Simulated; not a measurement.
**LaMg (CsCl type): zero-pressure volume and bulk modulus with revPBE + D3(BJ)**

What volume and stiffness does revPBE + D3(BJ) give for LaMg (CsCl type)?

Method: DFT revPBE + D3(BJ), scalar-relativistic, plane waves, PAW.

### 1 The structure to begin with

It takes space group Pm-3m (No. 221, cubic). Conventional cell: a = 3.965 Å, b = 3.965 Å, c = 3.965 Å, α = 90.00°, β = 90.00°, γ = 90.00°. La (site symmetry m-3m) has 8 Mg at 3.43 Å as nearest neighbours. Around Mg (site symmetry m-3m) lie 8 La at 3.43 Å.

As a file:

```
CELL_PARAMETERS angstrom
3.96500 0.00000 0.00000
0.00000 3.96500 0.00000
0.00000 0.00000 3.96500
ATOMIC_POSITIONS crystal
La 0.00000 0.00000 0.00000
Mg 0.50000 0.50000 0.50000
```

This cell comes from an earlier session at PBE: 31.167 Å³/atom at 0.06 GPa, on a 8×8×8 mesh, metallic.

### 2 At the given cell

input.yaml reads:

```yaml
crystal:
  lattice:
    - [3.9649987888, 0.0, 0.0]
    - [0.0, 3.9649987888, 0.0]
    - [0.0, 0.0, 3.9649987888]
  atoms:
    - { symbol: La, position: [0.0, 0.0, 0.0] }
    - { symbol: Mg, position: [0.5, 0.5, 0.5] }
basis:
  ecutwfc: 420
  ecutrho_ratio: 4
kpoints:
  mp_grid: { grid: [8, 8, 8] }
hamiltonian:
  xc: revpbe
  dispersion: d3bj
scf:
  occupations: { method: gaussian, width: 0.05 }
output:
  forces: true
  stress: true
  eigenvalues: true
```

Launch:

```
> dft run input.yaml --threads 4 --pin off --max-ram 6144MiB --backend cpu --events-out ev --progress --plain --runs-dir out
```

What it wrote, cut to the lines that bear on the results:

```text
Warning: RAYON_NUM_THREADS=4 ignored (pool sized by the plan → 4); use --threads N
[...]
Pseudopotentials: kind: paw
Pseudopotential: La, paw, valence charge 11, recommended cutoff 420 eV (normal), La.paw
Pseudopotential: Mg, paw, valence charge 10, recommended cutoff 420 eV (normal), Mg.paw
Functional definition: revPBE
[...]
Crystal: 2 atoms, lattice volume = 62.335 Å³
Basis set: ecut = 420 eV, 1213 PW (Γ), exchange–correlation on 54×54×54 points (8 copies of the dense FFT grid, shifted against one another)
Bands: 15, of which v1, the nominal top of the filled ones, is band 11 counted from 1 (10 counted from 0)
Symmetry: 48 space group operations
Space group: Pm-3m (ITA 221), of the structure as read, at distance tolerance 4.0e-5 Å
k-points: 35 of 512
[...]
SCF iter   1: F=—  HF=-8184.216856 eV  |F-HF|=—  |Δ(HF+E_count)|=         —  Δρ=1.88e-3  dr2=1.01e-3  ethr=1.77e-3  ⟨swp⟩=3.7  Hψ=2295  notcnv=0
[...]
SCF iter   6: F=-8184.217736 eV  HF=-8184.217736 eV  |F-HF|=6.24e-10  |Δ(HF+E_count)|=   5.32e-8  Δρ=1.47e-6  dr2=2.24e-9  ethr=3.26e-10  ⟨swp⟩=3.9  Hψ=2117  notcnv=0
[...]
SCF converged after 6 iterations
Free energy (F): -8184.217736 eV
[...]
E sigma→0 (E₀):  -8184.215722 eV
Entropy (-TS):   -0.004026 eV (-2.013 meV/atom)
Fermi energy:    8.544430 eV
[...]
--- Forces (eV/Å), atoms counted from 1 ---
  atom   1  La    -0.00000000     0.00000000     0.00000000
  atom   2  Mg     0.00000000    -0.00000000     0.00000000
[...]
--- Stress (GPa, compression-positive) ---
       -2.019561       0.000000       0.000000
        0.000000      -2.019561       0.000000
        0.000000       0.000000      -2.019561
  P = ⅓ Tr σ = -2.0196 GPa (-20.196 kbar)
--- Band table (eV; the first three rows and the last of 35) ---
  k-point 0: bands = ["-67.1151", "-33.7317", "-33.7317", "-33.7317", "-24.3925", "-7.8770", "-7.8770", "-7.8770", "3.7494", "7.9793", "7.9793", "10.1150", "10.1150", "10.1150", "10.1844"]
[...]
```

Run time: 0.81 s. Hardware: 4 threads of Arm Neoverse V1, shared host; peak memory 0.35 GiB.

In short: volume 31.167 Å³/atom, pressure -2.02 GPa, metallic.

### 3 Stepping to 30.748 Å³/atom

Changes to input.yaml since step 2:

```diff
@@ -2,5 +2,5 @@
   lattice:
-    - [3.9649987888, 0.0, 0.0]
-    - [0.0, 3.9649987888, 0.0]
-    - [0.0, 0.0, 3.9649987888]
+    - [3.9471237541, 0.0, 0.0]
+    - [0.0, 3.9471237541, 0.0]
+    - [0.0, 0.0, 3.9471237541]
   atoms:
```

Launch:

```
> dft run input.yaml --threads 4 --pin off --max-ram 6144MiB --backend cpu --events-out ev --progress --plain --runs-dir out
```

What it wrote, cut to the lines that bear on the results:

```text
Warning: RAYON_NUM_THREADS=4 ignored (pool sized by the plan → 4); use --threads N
[...]
[... 4 set-up lines as earlier in the session ...]
[...]
Crystal: 2 atoms, lattice volume = 61.495 Å³
Basis set: ecut = 420 eV, 1213 PW (Γ), exchange–correlation on 54×54×54 points (8 copies of the dense FFT grid, shifted against one another)
Bands: 15, of which v1, the nominal top of the filled ones, is band 11 counted from 1 (10 counted from 0)
[... 1 set-up line as earlier in the session ...]
Space group: Pm-3m (ITA 221), of the structure as read, at distance tolerance 3.9e-5 Å
k-points: 35 of 512
[...]
SCF iter   1: F=—  HF=-8184.226517 eV  |F-HF|=—  |Δ(HF+E_count)|=         —  Δρ=1.90e-3  dr2=9.74e-4  ethr=1.77e-3  ⟨swp⟩=3.8  Hψ=2303  notcnv=0
[...]
SCF iter   6: F=-8184.227280 eV  HF=-8184.227280 eV  |F-HF|=6.62e-10  |Δ(HF+E_count)|=   5.60e-8  Δρ=1.57e-6  dr2=2.44e-9  ethr=3.33e-10  ⟨swp⟩=3.8  Hψ=2114  notcnv=0
[...]
SCF converged after 6 iterations
Free energy (F): -8184.227280 eV
[...]
E sigma→0 (E₀):  -8184.225357 eV
Entropy (-TS):   -0.003846 eV (-1.923 meV/atom)
Fermi energy:    8.686999 eV
[...]
--- Forces (eV/Å), atoms counted from 1 ---
  atom   1  La    -0.00000000     0.00000000     0.00000000
  atom   2  Mg     0.00000000     0.00000000     0.00000000
[...]
--- Stress (GPa, compression-positive) ---
       -1.620214       0.000000       0.000000
        0.000000      -1.620214       0.000000
       -0.000000       0.000000      -1.620214
  P = ⅓ Tr σ = -1.6202 GPa (-16.202 kbar)
--- Band table (eV; the first three rows and the last of 35) ---
  k-point 0: bands = ["-66.9522", "-33.5690", "-33.5690", "-33.5690", "-24.2189", "-7.6996", "-7.6996", "-7.6996", "3.8697", "8.1013", "8.1013", "10.2898", "10.2898", "10.2898", "10.3602"]
[...]
```

Wall time 0.8 s (4 threads of Arm Neoverse V1, shared host); peak memory 0.35 GiB.

This gives: volume 30.748 Å³/atom, pressure -1.62 GPa, no gap.

### 4 Stepping to 29.312 Å³/atom

Changes to input.yaml since step 3:

```diff
@@ -2,5 +2,5 @@
   lattice:
-    - [3.9471237541, 0.0, 0.0]
-    - [0.0, 3.9471237541, 0.0]
-    - [0.0, 0.0, 3.9471237541]
+    - [3.8847086349, 0.0, 0.0]
+    - [0.0, 3.8847086349, 0.0]
+    - [0.0, 0.0, 3.8847086349]
   atoms:
```

Launch:

```
> dft run input.yaml --threads 4 --pin off --max-ram 6144MiB --backend cpu --events-out ev --progress --plain --runs-dir out
```

What it wrote, cut to the lines that bear on the results:

```text
Warning: RAYON_NUM_THREADS=4 ignored (pool sized by the plan → 4); use --threads N
[...]
[... 4 set-up lines as earlier in the session ...]
[...]
Crystal: 2 atoms, lattice volume = 58.624 Å³
Basis set: ecut = 420 eV, 1189 PW (Γ), exchange–correlation on 54×54×54 points (8 copies of the dense FFT grid, shifted against one another)
Bands: 15, of which v1, the nominal top of the filled ones, is band 11 counted from 1 (10 counted from 0)
[... 2 set-up lines as earlier in the session ...]
k-points: 35 of 512
[...]
SCF iter   1: F=—  HF=-8184.241764 eV  |F-HF|=—  |Δ(HF+E_count)|=         —  Δρ=1.90e-3  dr2=8.43e-4  ethr=1.77e-3  ⟨swp⟩=3.8  Hψ=2304  notcnv=0
[...]
SCF iter   6: F=-8184.242754 eV  HF=-8184.242754 eV  |F-HF|=2.84e-9  |Δ(HF+E_count)|=   2.01e-8  Δρ=2.00e-6  dr2=4.82e-9  ethr=3.95e-10  ⟨swp⟩=4.4  Hψ=2115  notcnv=0
[...]
SCF converged after 6 iterations
Free energy (F): -8184.242754 eV
[...]
E sigma→0 (E₀):  -8184.241132 eV
Entropy (-TS):   -0.003244 eV (-1.622 meV/atom)
Fermi energy:    9.202007 eV
[...]
--- Forces (eV/Å), atoms counted from 1 ---
  atom   1  La     0.00000000    -0.00000000    -0.00000000
  atom   2  Mg     0.00000000    -0.00000000     0.00000000
[...]
--- Stress (GPa, compression-positive) ---
       -0.051345      -0.000000       0.000000
       -0.000000      -0.051345       0.000000
       -0.000000       0.000000      -0.051345
  P = ⅓ Tr σ = -0.0513 GPa (-0.513 kbar)
--- Band table (eV; the first three rows and the last of 35) ---
  k-point 0: bands = ["-66.3693", "-32.9863", "-32.9863", "-32.9863", "-23.5950", "-7.0595", "-7.0595", "-7.0595", "4.3112", "8.5421", "8.5421", "10.9207", "10.9207", "10.9207", "10.9933"]
[...]
```

Run time: 0.76 s. Hardware: 4 threads of Arm Neoverse V1, shared host; peak memory 0.35 GiB.

Read off: volume 29.312 Å³/atom, pressure -0.05 GPa, metallic.

### 5 Volume × 0.98 of the new zero

Changes to input.yaml since step 4:

```diff
@@ -2,5 +2,5 @@
   lattice:
-    - [3.8847086349, 0.0, 0.0]
-    - [0.0, 3.8847086349, 0.0]
-    - [0.0, 0.0, 3.8847086349]
+    - [3.8586359793, 0.0, 0.0]
+    - [0.0, 3.8586359793, 0.0]
+    - [0.0, 0.0, 3.8586359793]
   atoms:
```

Launch:

```
> dft run input.yaml --threads 4 --pin off --max-ram 6144MiB --backend cpu --events-out ev --progress --plain --runs-dir out
```

What it wrote, cut to the lines that bear on the results:

```text
Warning: RAYON_NUM_THREADS=4 ignored (pool sized by the plan → 4); use --threads N
[...]
[... 4 set-up lines as earlier in the session ...]
[...]
Crystal: 2 atoms, lattice volume = 57.452 Å³
Basis set: ecut = 420 eV, 1141 PW (Γ), exchange–correlation on 54×54×54 points (8 copies of the dense FFT grid, shifted against one another)
Bands: 15, of which v1, the nominal top of the filled ones, is band 11 counted from 1 (10 counted from 0)
[... 2 set-up lines as earlier in the session ...]
k-points: 35 of 512
[...]
SCF iter   1: F=—  HF=-8184.239500 eV  |F-HF|=—  |Δ(HF+E_count)|=         —  Δρ=1.91e-3  dr2=7.86e-4  ethr=1.77e-3  ⟨swp⟩=4.0  Hψ=2318  notcnv=0
[...]
SCF iter   6: F=-8184.240450 eV  HF=-8184.240450 eV  |F-HF|=2.50e-9  |Δ(HF+E_count)|=   1.55e-8  Δρ=1.90e-6  dr2=4.18e-9  ethr=3.46e-10  ⟨swp⟩=4.4  Hψ=2069  notcnv=0
[...]
SCF converged after 6 iterations
Free energy (F): -8184.240450 eV
[...]
E sigma→0 (E₀):  -8184.238972 eV
Entropy (-TS):   -0.002957 eV (-1.478 meV/atom)
Fermi energy:    9.425900 eV
[...]
--- Forces (eV/Å), atoms counted from 1 ---
  atom   1  La     0.00000000     0.00000000     0.00000000
  atom   2  Mg     0.00000000     0.00000000     0.00000000
[...]
--- Stress (GPa, compression-positive) ---
        0.692283       0.000000       0.000000
       -0.000000       0.692283       0.000000
        0.000000       0.000000       0.692283
  P = ⅓ Tr σ = 0.6923 GPa (6.923 kbar)
--- Band table (eV; the first three rows and the last of 35) ---
  k-point 0: bands = ["-66.1186", "-32.7356", "-32.7356", "-32.7356", "-23.3260", "-6.7824", "-6.7824", "-6.7824", "4.5062", "8.7332", "8.7332", "11.1940", "11.1940", "11.1940", "11.2670"]
[...]
```

Run time: 0.75 s. Hardware: 4 threads of Arm Neoverse V1, shared host; peak memory 0.34 GiB.

This gives: volume 28.726 Å³/atom, pressure 0.69 GPa, metallic.

### 6 Volume × 1.02 of the new zero

Changes to input.yaml since step 5:

```diff
@@ -2,5 +2,5 @@
   lattice:
-    - [3.8586359793, 0.0, 0.0]
-    - [0.0, 3.8586359793, 0.0]
-    - [0.0, 0.0, 3.8586359793]
+    - [3.9104359319, 0.0, 0.0]
+    - [0.0, 3.9104359319, 0.0]
+    - [0.0, 0.0, 3.9104359319]
   atoms:
```

Launch:

```
> dft run input.yaml --threads 4 --pin off --max-ram 6144MiB --backend cpu --events-out ev --progress --plain --runs-dir out
```

What it wrote, cut to the lines that bear on the results:

```text
Warning: RAYON_NUM_THREADS=4 ignored (pool sized by the plan → 4); use --threads N
[...]
[... 4 set-up lines as earlier in the session ...]
[...]
Crystal: 2 atoms, lattice volume = 59.796 Å³
Basis set: ecut = 420 eV, 1189 PW (Γ), exchange–correlation on 54×54×54 points (8 copies of the dense FFT grid, shifted against one another)
Bands: 15, of which v1, the nominal top of the filled ones, is band 11 counted from 1 (10 counted from 0)
[... 2 set-up lines as earlier in the session ...]
k-points: 35 of 512
[...]
SCF iter   1: F=—  HF=-8184.238958 eV  |F-HF|=—  |Δ(HF+E_count)|=         —  Δρ=1.90e-3  dr2=9.00e-4  ethr=1.77e-3  ⟨swp⟩=3.7  Hψ=2307  notcnv=0
[...]
SCF iter   6: F=-8184.239852 eV  HF=-8184.239852 eV  |F-HF|=3.14e-9  |Δ(HF+E_count)|=   2.59e-8  Δρ=2.01e-6  dr2=5.24e-9  ethr=4.32e-10  ⟨swp⟩=4.6  Hψ=2143  notcnv=0
[...]
SCF converged after 6 iterations
Free energy (F): -8184.239852 eV
[...]
E sigma→0 (E₀):  -8184.238106 eV
Entropy (-TS):   -0.003492 eV (-1.746 meV/atom)
Fermi energy:    8.986363 eV
[...]
--- Forces (eV/Å), atoms counted from 1 ---
  atom   1  La     0.00000000     0.00000000    -0.00000000
  atom   2  Mg     0.00000000    -0.00000000    -0.00000000
[...]
--- Stress (GPa, compression-positive) ---
       -0.732257       0.000000      -0.000000
        0.000000      -0.732257       0.000000
        0.000000       0.000000      -0.732257
  P = ⅓ Tr σ = -0.7323 GPa (-7.323 kbar)
--- Band table (eV; the first three rows and the last of 35) ---
  k-point 0: bands = ["-66.6123", "-33.2292", "-33.2292", "-33.2292", "-23.8555", "-7.3273", "-7.3273", "-7.3273", "4.1250", "8.3576", "8.3576", "10.6568", "10.6568", "10.6568", "10.7286"]
[...]
```

Wall time 0.78 s (4 threads of Arm Neoverse V1, shared host); peak memory 0.35 GiB.

This gives: volume 29.898 Å³/atom, pressure -0.73 GPa, a metal on this mesh.

### 7 Volume × 0.96 of the new zero

Changes to input.yaml since step 6:

```diff
@@ -2,5 +2,5 @@
   lattice:
-    - [3.9104359319, 0.0, 0.0]
-    - [0.0, 3.9104359319, 0.0]
-    - [0.0, 0.0, 3.9104359319]
+    - [3.8322061363, 0.0, 0.0]
+    - [0.0, 3.8322061363, 0.0]
+    - [0.0, 0.0, 3.8322061363]
   atoms:
```

Launch:

```
> dft run input.yaml --threads 4 --pin off --max-ram 6144MiB --backend cpu --events-out ev --progress --plain --runs-dir out
```

What it wrote, cut to the lines that bear on the results:

```text
Warning: RAYON_NUM_THREADS=4 ignored (pool sized by the plan → 4); use --threads N
[...]
[... 4 set-up lines as earlier in the session ...]
[...]
Crystal: 2 atoms, lattice volume = 56.279 Å³
Basis set: ecut = 420 eV, 1141 PW (Γ), exchange–correlation on 54×54×54 points (8 copies of the dense FFT grid, shifted against one another)
Bands: 15, of which v1, the nominal top of the filled ones, is band 11 counted from 1 (10 counted from 0)
[... 1 set-up line as earlier in the session ...]
Space group: Pm-3m (ITA 221), of the structure as read, at distance tolerance 3.8e-5 Å
k-points: 35 of 512
[...]
SCF iter   1: F=—  HF=-8184.231428 eV  |F-HF|=—  |Δ(HF+E_count)|=         —  Δρ=1.92e-3  dr2=7.44e-4  ethr=1.77e-3  ⟨swp⟩=4.0  Hψ=2318  notcnv=0
[...]
SCF iter   6: F=-8184.232451 eV  HF=-8184.232451 eV  |F-HF|=4.87e-10  |Δ(HF+E_count)|=   7.99e-8  Δρ=1.17e-6  dr2=3.18e-10  ethr=1.98e-10  ⟨swp⟩=3.8  Hψ=2111  notcnv=0
[...]
SCF converged after 6 iterations
Free energy (F): -8184.232451 eV
[...]
E sigma→0 (E₀):  -8184.231143 eV
Entropy (-TS):   -0.002617 eV (-1.309 meV/atom)
Fermi energy:    9.659069 eV
[...]
--- Forces (eV/Å), atoms counted from 1 ---
  atom   1  La    -0.00000000     0.00000000     0.00000000
  atom   2  Mg     0.00000000    -0.00000000     0.00000000
[...]
--- Stress (GPa, compression-positive) ---
        1.506972       0.000000       0.000000
       -0.000000       1.506972       0.000000
        0.000000       0.000000       1.506972
  P = ⅓ Tr σ = 1.5070 GPa (15.070 kbar)
--- Band table (eV; the first three rows and the last of 35) ---
  k-point 0: bands = ["-65.8589", "-32.4761", "-32.4761", "-32.4761", "-23.0487", "-6.4958", "-6.4958", "-6.4958", "4.7107", "8.9312", "8.9312", "11.4770", "11.4770", "11.4770", "11.5499"]
[...]
```

Wall time 0.75 s (4 threads of Arm Neoverse V1, shared host); peak memory 0.34 GiB.

In short: volume 28.140 Å³/atom, pressure 1.51 GPa, metallic.

### 8 Volume × 1.04 of the new zero

Changes to input.yaml since step 7:

```diff
@@ -2,5 +2,5 @@
   lattice:
-    - [3.8322061363, 0.0, 0.0]
-    - [0.0, 3.8322061363, 0.0]
-    - [0.0, 0.0, 3.8322061363]
+    - [3.9358290846, 0.0, 0.0]
+    - [0.0, 3.9358290846, 0.0]
+    - [0.0, 0.0, 3.9358290846]
   atoms:
```

Launch:

```
> dft run input.yaml --threads 4 --pin off --max-ram 6144MiB --backend cpu --events-out ev --progress --plain --runs-dir out
```

What it wrote, cut to the lines that bear on the results:

```text
Warning: RAYON_NUM_THREADS=4 ignored (pool sized by the plan → 4); use --threads N
[...]
[... 4 set-up lines as earlier in the session ...]
[...]
Crystal: 2 atoms, lattice volume = 60.969 Å³
Basis set: ecut = 420 eV, 1213 PW (Γ), exchange–correlation on 54×54×54 points (8 copies of the dense FFT grid, shifted against one another)
Bands: 15, of which v1, the nominal top of the filled ones, is band 11 counted from 1 (10 counted from 0)
[... 2 set-up lines as earlier in the session ...]
k-points: 35 of 512
[...]
SCF iter   1: F=—  HF=-8184.231350 eV  |F-HF|=—  |Δ(HF+E_count)|=         —  Δρ=1.90e-3  dr2=9.53e-4  ethr=1.77e-3  ⟨swp⟩=3.8  Hψ=2298  notcnv=0
[...]
SCF iter   6: F=-8184.232174 eV  HF=-8184.232174 eV  |F-HF|=7.09e-10  |Δ(HF+E_count)|=   5.18e-8  Δρ=1.61e-6  dr2=2.48e-9  ethr=3.16e-10  ⟨swp⟩=3.7  Hψ=2093  notcnv=0
[...]
SCF converged after 6 iterations
Free energy (F): -8184.232174 eV
[...]
E sigma→0 (E₀):  -8184.230307 eV
Entropy (-TS):   -0.003735 eV (-1.867 meV/atom)
Fermi energy:    8.778183 eV
[...]
--- Forces (eV/Å), atoms counted from 1 ---
  atom   1  La    -0.00000000     0.00000000     0.00000000
  atom   2  Mg     0.00000000     0.00000000     0.00000000
[...]
--- Stress (GPa, compression-positive) ---
       -1.356826      -0.000000       0.000000
       -0.000000      -1.356826       0.000000
        0.000000       0.000000      -1.356826
  P = ⅓ Tr σ = -1.3568 GPa (-13.568 kbar)
--- Band table (eV; the first three rows and the last of 35) ---
  k-point 0: bands = ["-66.8484", "-33.4651", "-33.4651", "-33.4651", "-24.1081", "-7.5862", "-7.5862", "-7.5862", "3.9471", "8.1794", "8.1794", "10.4016", "10.4016", "10.4016", "10.4725"]
[...]
```

Run time: 0.8 s. Hardware: 4 threads of Arm Neoverse V1, shared host; peak memory 0.35 GiB.

Read off: volume 30.484 Å³/atom, pressure -1.36 GPa, no gap.

### 9 Energy and pressure against volume

Energies have the smearing extrapolated to zero and count from the lowest point.

| volume (Å³/atom) | energy (meV/atom) | pressure (GPa) |
| --- | --- | --- |
| 28.140 | 4.99 | 1.51 |
| 28.726 | 1.08 | 0.69 |
| 29.312 | 0.00 | -0.05 |
| 29.898 | 1.51 | -0.73 |
| 30.484 | 5.41 | -1.36 |

volume (Å³/atom), energy (meV/atom) and a bar:
```
    28.14        5.0 ############################
    28.73        1.1 ######
    29.31        0.0 
    29.90        1.5 ########
    30.48        5.4 ##############################
```

### 10 What came out

```
         quantity           value
               V0  29.255 Å³/atom
               B0          36 GPa
  gap on the mesh    none (metal)
dispersion energy   -630 meV/atom
      time in all           5.5 s
```

What this shows: revPBE + D3(BJ) puts the minimum at 29.25 Å³/atom, -6.1 % from the cell given, the zero-pressure cell of PBE, with a bulk modulus of 36 GPa. The PAW datasets were made for PBE.
